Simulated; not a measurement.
All numbers below come from DFT PBE, scalar-relativistic, plane waves, PAW. Settings: cutoff 420 eV, Γ-centred meshes spaced at most about 0.3 Å⁻¹, and about 0.25 Å⁻¹ or finer for metals (2π included), Gaussian smearing. No spin polarisation.

Temperature and zero-point effects are left out.

Two relaxed structures of BiTe5:

A.

```xyz
6
Lattice="3.9020 0.0000 0.0000 0.0000 3.9020 0.0000 0.0000 0.0000 11.5999" Properties=species:S:1:pos:R:3 pbc="T T T"
Bi    1.9510    1.9510    0.0000
Te    1.9510    1.9510    3.9896
Te    1.9510    1.9510    7.6103
Te    0.0000    0.0000    1.8787
Te    0.0000    0.0000    9.7213
Te    0.0000    0.0000    5.8000
```

B.

```xyz
6
Lattice="6.2191 0.0000 0.0000 -3.1095 5.3859 0.0000 0.0000 0.0000 5.7523" Properties=species:S:1:pos:R:3 pbc="T T T"
Bi    0.0000    0.0000    0.0000
Te   -1.5548    2.6929    2.8761
Te    0.0000    3.5906    0.0000
Te    3.1095    1.7953    0.0000
Te    3.1095    0.0000    2.8761
Te    1.5548    2.6929    2.8761
```

Question: Which form is favoured at zero pressure, and by what margin per atom?

Answer: A is lower, by 232 meV/atom. A has Bi and Te ordered on bcc sites, space group P4/mmm (No. 123), 29.4 Å³/atom and no gap on its mesh; B has the CaCu5 type, space group P6/mmm (No. 191), 32.1 Å³/atom and no gap. Counting Te atoms around Bi (those within 1.25 times the shortest such distance or 1.15 times the sum of covalent radii; a plus sign parts nearer from farther groups; the shortest distance is added where it is long for a bond), A has Bi 8+2 and B has Bi 6+12 from 3.6 Å. The denser one is the lower, and pressure would at first widen the difference. Even the lower one lies +0.23 eV/atom against the reference forms of the elements (uncorrected), so neither is stable at this level. In A, around Bi lie 8 Te at 3.34 Å, 4 Bi at 3.90 Å and 2 Te at 3.99 Å; Te on a site of symmetry 4mm is surrounded by 9 Te at 3.30–3.62 Å, 4 Te at 3.90 Å and 1 Bi at 3.99 Å; around Te on a second site of symmetry 4mm lie 4 Bi at 3.34 Å, 4 Te at 3.47 Å and 6 Te at 3.76–3.92 Å; 1 more site not described. In B, Bi has 6 Te at 3.59 Å and 12 Te at 4.24 Å; Te on a site of symmetry mmm is surrounded by 4 Te at 3.11 Å and 4 Te at 3.39 Å; around Te on a site of symmetry -6m2 lie 9 Te at 3.39–3.59 Å and 3 Bi at 3.59 Å. Both come from invented guesses. The lowest form computed isn't among them: it has space group P-62m (No. 189), 31.8 Å³/atom and lies 100 meV/atom below the best shown.

These runs have no spin–orbit coupling, which can matter for Bi and Te. In P4/mmm, P6/mmm an odd number of electrons in the primitive cell allows no gap without spin; a larger cell or a magnetic state could open one. Cells relaxed within their symmetry can be saddle points. Some structure types and database cells were kept out of the candidates from the start, so a known form may be missing.

The preference for A probably reflects size matching. Bi and Te are similar in size and electronegativity, so they can share a bcc-like packing, whereas the CaCu5 type suits a large electropositive atom in a network of smaller ones. In B the cage is too wide for Bi, whose nearest Te lie at 3.59 Å, against 3.34 Å in A. B does have the shorter Te–Te contacts, at 3.11 Å, but even these are stretched well beyond a normal single bond.

Neither packing gives Te the few short, directional p bonds it favours at ambient pressure, which probably explains much of the energy cost relative to the elements. The lower-lying P-62m form is still above them too. Because Bi2Te3 is a stable compound, decomposition into it and Te should be more favourable still, in keeping with the absence of a known BiTe5 phase at ambient pressure. A's higher density favours it over B under compression, but doesn't show that pressure would stabilise BiTe5 against competing phases, which also densify.
